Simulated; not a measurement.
## What DFT gives for GeAuO₃

```
CELL_PARAMETERS angstrom
5.40357 -0.15169 -0.11701
-2.83316 4.63720 0.06437
-0.02386 -3.03444 4.93583
ATOMIC_POSITIONS crystal
O 0.55697 0.47663 0.79475
O 0.28160 0.79118 0.73310
O 0.97183 0.25286 0.79187
O 0.39593 0.48376 0.19672
O 0.67042 0.12190 0.18996
O 0.08456 0.76101 0.17452
Ge 0.39893 0.70783 0.03937
Ge 0.61048 0.28764 0.98416
Au 0.11872 0.24278 0.40010
Au 0.85068 0.73608 0.60557
```

Single point with revPBE, no spin polarisation. Cutoff 420 eV, PAW datasets, 4×5×4 (shifted by 0, 0, 0.5 steps) k mesh, gaussian filling (width 0.256 eV).

Stress: The pressure is 6.8 GPa (compression positive), so with the atoms held at these fractions the cell would first expand; the forces are large, so a full relaxation may end otherwise. The principal stresses -3.0, 9.8, 13.6 GPa differ, so its shape would change too.
At the Fermi level: It is a metal on this mesh, though the bands barely overlap, with about 6.9 states/eV a cell as the mean within 0.25 eV of the Fermi level, mostly O p (52 %) and Au d (42 %).
Forces: The largest is on Ge7: 8.10 eV/Å, components (-3.87, -5.48, -4.55). It makes 158° with the line to a nearest neighbour, O5 at 1.63 Å, pointing away from it.
Contacts: O–Ge at 1.63 Å: least valence density 1.43 e/Å³ and ELF 0.51 there. Au–O at 2.14 Å: least valence density 0.64 e/Å³ and ELF 0.18 there. O–O at 2.39 Å: least valence density 0.23 e/Å³ and ELF 0.09 there. Both are smooth PAW fields, read partly inside the augmentation spheres.
Formation energy: -0.28 eV an atom against the elements' usual phases (free molecules for gases, crystals otherwise, with no correction for O₂ or N₂), so it is bound against them; other compounds may still compete. Relaxing would lower it.

Origin: a cell with some sites substituted, so it need not be a known compound. Caveats: many states at the Fermi level without spin polarisation, so a magnetic state may lie lower; the k mesh is coarse if the cell is a metal; atoms or cell far from equilibrium; wide smearing; forces of this functional can be a tenth off on these datasets.

Run time: the run behind this (10 atoms in its input) took 47 s (wall time) on 2 threads (processor not recorded). The program was a development build.
